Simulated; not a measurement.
Polymorphs of Hf2TiB2

The calculation used an electronic-structure code, DFT PBE, scalar-relativistic, plane waves, PAW. Settings: cutoff 420 eV, Γ-centred meshes spaced at most about 0.3 Å⁻¹, and about 0.25 Å⁻¹ or finer for metals (2π included), Gaussian smearing. Spin is collinear in cells that carry moments; the others ran without spin or lost their moments.

Formation energies are uncorrected and refer to the elements' standard structures at the same level.

These are static total energies at zero pressure. Larger cells and other orderings weren't all tried, so the list isn't exhaustive. Spin–orbit coupling, which can matter for Hf, is left out. The magnetic state reached may not be the lowest.

Invented guesses were relaxed alike, and ends that match in structure, energy and magnetic state were merged. ΔE counts from the first row. Coordination counts B atoms around Hf and Ti (those within 1.25 times the shortest such distance or 1.15 times the sum of covalent radii; the shortest distance is added where it is long for a bond). The ends were matched against large subsets of the Crystallography Open Database and the Materials Project, so a missing match doesn't prove that a structure is unreported.

| # | reached from | type and space group | atoms | Å³/atom | coordination | ΔE (meV/atom) | gap on mesh (eV) | moments | in databases |
| --- | --- | --- | --- | --- | --- | --- | --- | --- | --- |
| 1 | YbMn2As2 type (P-3m1) | P-3m1 (No. 164) | 5 | 15.3 | Hf 3, Ti 6 | 0 | 0.00 | none | no match |
| 2 | random cell | P6/mmm (No. 191) | 5 | 16.3 | Hf 2, Ti 6 | 1420 | 0.00 | parallel, 0.6 μB | no match |
| 3 | random cell | P6/mmm (No. 191) | 5 | 20.0 | Hf 2, Ti 12 from 3.7 Å | 1860 | 0.00 | none | no match |

The lowest: Space group P-3m1 (No. 164), trigonal, a = 3.367 Å, c = 7.783 Å. Hf is surrounded by 3 B at 2.32 Å and 3 Ti at 3.21 Å; around Ti lie 6 B at 2.33 Å and 6 Hf at 3.21 Å; B has 3 Hf at 2.32 Å and 3 Ti at 2.33 Å. Its energy over the elements is −0.32 eV/atom. It lies below the elements, which doesn't yet make it stable against other compounds or structures. An observed structure of this formula, if there is one, may be missing.

```xyz
5
Lattice="3.3665 0.0000 0.0000 -1.6833 2.9155 0.0000 0.0000 0.0000 7.7826" Properties=species:S:1:pos:R:3 pbc="T T T"
Hf    0.0000    1.9437    5.2341
Hf    1.6833    0.9718    2.5485
Ti    0.0000    0.0000    0.0000
B     0.0000    1.9437    1.2783
B     1.6833    0.9718    6.5043
```

The second: Space group P6/mmm (No. 191), hexagonal, a = 4.511 Å, c = 4.616 Å. Hf has 2 B at 2.31 Å, 3 Hf at 2.60 Å, 6 B at 3.48 Å and 6 Ti at 3.48 Å; Ti has 6 B at 2.60 Å and 12 Hf at 3.48 Å; B is surrounded by 2 Hf at 2.31 Å, 3 B at 2.60 Å and 3 Ti at 2.60 Å. Counting B atoms around Hf and Ti, the first has Hf 3, Ti 6 and the second has Hf 2, Ti 6. Cells relaxed within their symmetry can be saddle points. Some types were kept out of the candidates beforehand, so the set may lack a known form.
